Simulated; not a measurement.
**Rb$_{2}$SnBr$_{6}$ single point**

The input, for the program (plane waves, PAW):

```yaml
crystal:
  lattice:
    - [0.0, 5.512232, 5.512232]
    - [5.512232, 0.0, 5.512232]
    - [5.512232, 5.512232, 0.0]
  atoms:
    - { symbol: Br, position: [0.75, 0.25, 0.25] }
    - { symbol: Br, position: [0.25, 0.75, 0.25] }
    - { symbol: Br, position: [0.25, 0.75, 0.75] }
    - { symbol: Br, position: [0.75, 0.25, 0.75] }
    - { symbol: Br, position: [0.25, 0.25, 0.75] }
    - { symbol: Br, position: [0.75, 0.75, 0.25] }
    - { symbol: Rb, position: [0.25, 0.25, 0.25] }
    - { symbol: Rb, position: [0.75, 0.75, 0.75] }
    - { symbol: Sn, position: [0.0, 0.0, 0.0] }
  symmetry: { tolerance: 0.0003 }
kpoints:
  mp_grid: { grid: [4, 4, 4], shift: [0, 0, 0] }
  band_path:
    path:
      - [0.0, 0.0, 0.0]
      - [0.5, 0.0, 0.5]
      - [0.625, 0.25, 0.625]
      - [0.375, 0.375, 0.75]
      - [0.0, 0.0, 0.0]
      - [0.5, 0.5, 0.5]
      - [0.5, 0.25, 0.75]
      - [0.5, 0.0, 0.5]
    npoints: 8
magnetization:
  spin_polarized: false
scf:
  occupations: { method: fermi_dirac }
  lower_state_search: "off"
  max_iter: 200
hamiltonian:
  pseudopotentials: { kind: paw }
  xc: r2scan
basis:
  ecutwfc: 500
  fft_grid_basis: typed
output:
  forces: true
  stress: true
  eigenvalues: true
  bader: true
  populations: true
  elf: true
  write_potential: true
  volumetric_format: npy
  dos:
    e_range: [-12, 8]
    de: 0.05
    projected: { site_lists: { Br: [Br], Rb: [Rb], Sn: [Sn] } }
checkpoint:
  read: saved_state
```

The saved state is an earlier solution for the same cell, perhaps on another mesh. 

Excerpt of what it printed:

```
SCF iter   1: F=-29363.9175 eV  Δρ=3.74e-4  dr2=3.10e-4  dr2_τ=2.00e-4
SCF iter   2: F=-29363.9177 eV  Δρ=1.83e-4  dr2=4.51e-5  dr2_τ=4.08e-5
SCF iter   3: F=-29363.9179 eV  Δρ=5.88e-5  dr2=7.65e-6  dr2_τ=3.23e-6
SCF iter   4: F=-29363.9179 eV  Δρ=9.69e-6  dr2=3.25e-7  dr2_τ=4.79e-8
SCF iter   5: F=-29363.9179 eV  Δρ=2.16e-6  dr2=1.21e-8  dr2_τ=4.37e-9
Free energy (F): -29363.9179 eV
Harris-Foulkes:  -29363.9179 eV  (|F-HF|=1.67e-8)
Internal energy: -29363.9158 eV  (E = F + TS)
E sigma→0 (E₀):  -29363.9169 eV
Entropy (-TS):   -0.0021 eV (-0.237 meV/atom)
Fermi energy:    2.0784 eV
--- Per-component energies (eV) ---
  E_band       = -542.5804
  E_kinetic    = 1367.6855
  E_local      = -4191.6174  (includes V_loc(G=0)·N_el)
  E_nonlocal   = 731.0770
  E_hartree    = 1545.5421
  E_xc         = -2122.4417
  E_vxc        = -1086.2499  (∫ρ·V_xc dr)
  E_paw        = -23056.6303  (= ΣΔE_a)
  E_vpaw       = -512.7714  (= ΣTr[D̂ρ^β])
  E_aug_tail   =  0.0000  (compensation charges beyond the density's cutoff)
  E_vtau       = 58.2131  (kinetic-family band-sum trace: ∫τ·v_τ [+ j·A + Jᵃ·Aᵃ] dr)
  E_ewald      = -3637.0233
  E_core_change = -0.5077  (= ΣΔE_core)
  E_smearing   = -0.0021  (= −TS)
--- Forces (eV/Å), atoms counted from 1 ---
  atom   1  Br    -0.9129     0.0000     0.0000
  atom   2  Br     0.0000    -0.9129     0.0000
  atom   3  Br     0.9129     0.0000     0.0000
  atom   4  Br     0.0000     0.9129     0.0000
  atom   5  Br     0.0000     0.0000    -0.9129
  atom   6  Br     0.0000     0.0000     0.9129
  atom   7  Rb     0.0000     0.0000     0.0000
  atom   8  Rb     0.0000     0.0000     0.0000
  atom   9  Sn     0.0000     0.0000     0.0000
--- Stress (GPa, compression-positive) ---
       -2.7063       0.0000       0.0000
        0.0000      -2.7063       0.0000
        0.0000       0.0000      -2.7063
  P = ⅓ Tr σ = -2.7063 GPa (-27.063 kbar)
--- Löwdin populations: 9 sites ---
  site symbol       q [e]
     0     Br      7.3478
     1     Br      7.3478
     2     Br      7.3478
     3     Br      7.3478
     4     Br      7.3478
     5     Br      7.3478
     6     Rb      8.2590
     7     Rb      8.2590
     8     Sn     13.1569
  spilling = 0.0032 (of n_electrons = 74.0000)
```

Origin: a known structure type with other elements, at an estimated volume, so it need not be a known compound.

The run behind this (9 atoms in its input) took 2 min of wall time on one thread (processor not recorded). The program was a development build.
